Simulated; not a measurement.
**Equation of state of platinum, fcc**

Method: DFT, LDA (PW92), plane waves (420 eV) with PAW, scalar-relativistic. The PAW files were generated under PBE, with cores re-solved for the functional.

The cell is scaled uniformly from the relaxed one, with fractional coordinates and shape fixed. Energies are extrapolated to zero smearing, pressures are those at the given smearing. Magnetic state: spin not included.

```json
{"V (Å³/atom)": "12.999", "E − E₀ (meV/atom)": "262.3", "P (GPa)": "54.89"}
{"V (Å³/atom)": "13.590", "E − E₀ (meV/atom)": "105.5", "P (GPa)": "31.93"}
{"V (Å³/atom)": "14.180", "E − E₀ (meV/atom)": "23.5", "P (GPa)": "14.04"}
{"V (Å³/atom)": "14.771", "E − E₀ (meV/atom)": "0.0", "P (GPa)": "0.13"}
{"V (Å³/atom)": "15.362", "E − E₀ (meV/atom)": "21.7", "P (GPa)": "-10.67"}
{"V (Å³/atom)": "15.953", "E − E₀ (meV/atom)": "78.5", "P (GPa)": "-19.02"}
{"V (Å³/atom)": "16.544", "E − E₀ (meV/atom)": "162.3", "P (GPa)": "-25.41"}
```

**Question.** Fit a third-order Birch-Murnaghan equation.

**Answer.** V₀ = 14.76 Å³/atom, B₀ = 306 GPa, B₀′ = 5.3.

Time and hardware: 7 timed runs behind this took 3.8 to 5.9 s of wall time each (median 4 s), on one thread (processor not recorded). The program was a development build.
